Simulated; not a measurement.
# 6 guesses for Y2SiF2 and where they end

Method: DFT PBE, scalar-relativistic, plane waves, PAW. All cells share a 420 eV cutoff and Γ-centred k meshes spaced at most about 0.3 Å⁻¹ (about 0.25 or finer for metals, 2π included). No spin polarisation in the final relaxations.

Each guess was relaxed in cell and atoms at zero pressure, within the symmetry of its start. Temperature and zero-point effects are left out. Coordination counts F atoms around Si and Y (those within 1.25 times the shortest such distance or 1.15 times the sum of covalent radii; a plus sign parts nearer from farther groups; the shortest distance is added where it is long for a bond).

```tsv
guess	made from	start group	V start (Å³/atom)	end group	V end (Å³/atom)	coordination at the end	gap on mesh (eV)	E over the lowest end (meV/atom)
1	random cell	P-3m1	20.1	P-3m1	18.9	Y 1+3, Si 6 from 3.5 Å	0.13	0
2	random cell	P4mm	18.2	P4mm	21.7	Y 2+2, Si 1	0	734
3	EuIn2As2 type	P6_3/mmc	18.5	?	?	?	?	?
4	CdN2Cl2 type	Cmmm	22.7	Cmmm	28.3	Y 4, Si 4+2 from 3.9 Å	0	677
5	random cell	P4mm	16.9	P4/mmm	29.0	Y 2, Si 8 from 3.6 Å	0	614
6	BaB2Ir2 type	I4/mmm	18.7	I4/mmm	17.2	Y 4, Si 8 from 3.7 Å	0	7
```

Guess 3 as it starts:

```cif
data_structure
_symmetry_space_group_name_H-M 'P6_3/mmc'
_symmetry_Int_Tables_number 194
_cell_length_a 3.6981
_cell_length_b 3.6981
_cell_length_c 15.6352
_cell_angle_alpha 90.000
_cell_angle_beta 90.000
_cell_angle_gamma 120.000
_cell_volume 185.18
loop_
_atom_site_label
_atom_site_type_symbol
_atom_site_symmetry_multiplicity
_atom_site_Wyckoff_symbol
_atom_site_fract_x
_atom_site_fract_y
_atom_site_fract_z
_atom_site_occupancy
Y1 Y 4 f 0.66667 0.33333 0.82798 1
Si1 Si 2 a 0.00000 0.00000 0.50000 1
F1 F 4 f 0.33333 0.66667 0.60602 1
```

Question: Fill in the missing row: what does this guess relax into, and where does it rank?

Answer: It ends in space group P6_3/mmc (No. 194), with a = 3.806 Å, c = 19.553 Å, 24.5 Å³/atom and no gap. It lies 135 meV/atom over the lowest end, above guess 6 and below guess 5. The shortest distance is 2.44 Å (Y–F) in this end and 2.34 Å (Y–F) in the lowest (guess 1).

```xyz
10
Lattice="3.8061 0.0000 0.0000 -1.9030 3.2961 0.0000 0.0000 0.0000 19.5530" Properties=species:S:1:pos:R:3 pbc="T T T"
Y     1.9030    1.0987   17.8289
Y     0.0000    2.1974    8.0524
Y     0.0000    2.1974    1.7241
Y     1.9030    1.0987   11.5006
Si    0.0000    0.0000    9.7765
Si    0.0000    0.0000    0.0000
F     0.0000    2.1974   12.5706
F     0.0000    2.1974   16.7589
F     1.9030    1.0987    2.7941
F     1.9030    1.0987    6.9824
```

The zero of energy is the elements' standard structures at the same level (F₂ as a molecule); no fitted shifts are applied.

Question: Is the lowest end bound against the elements?

Answer: Yes: its formation energy is −2.417 eV/atom. It lies below the elements, which doesn't yet make it stable against other compounds or structures.

For metals, differences of a few meV/atom aren't resolved. No dispersion correction is applied, so the spacing and binding between layers, chains or molecules are poorly described (P6_3/mmc, Cmmm), and this can change margins and order among such cells. Kohn–Sham gaps at this level usually fall short of measured ones. The zero gap of Cmmm may come from the functional, which often closes small gaps, or the cell may be a true semimetal. A magnetic state wasn't ruled out in cells without spin, among them P4/mmm. Cells relaxed within their symmetry can be saddle points. A lower structure may well exist outside this small set. Some candidate types were left out of the draw beforehand, so a known form may be missing.

Cost: 6 of the runs behind this (PBE cell relaxation; inputs of 5 to 10 atoms) needed 75 s to 6.1 min of wall time each (median 2.2 min), on one thread of Arm Neoverse N1. Launch command: `dft run input.yaml --threads 1 --pin off --max-ram 2560MiB --backend cpu --events-out ev --progress --plain --runs-dir out`. The hosts were shared with other jobs. The program was a development build.
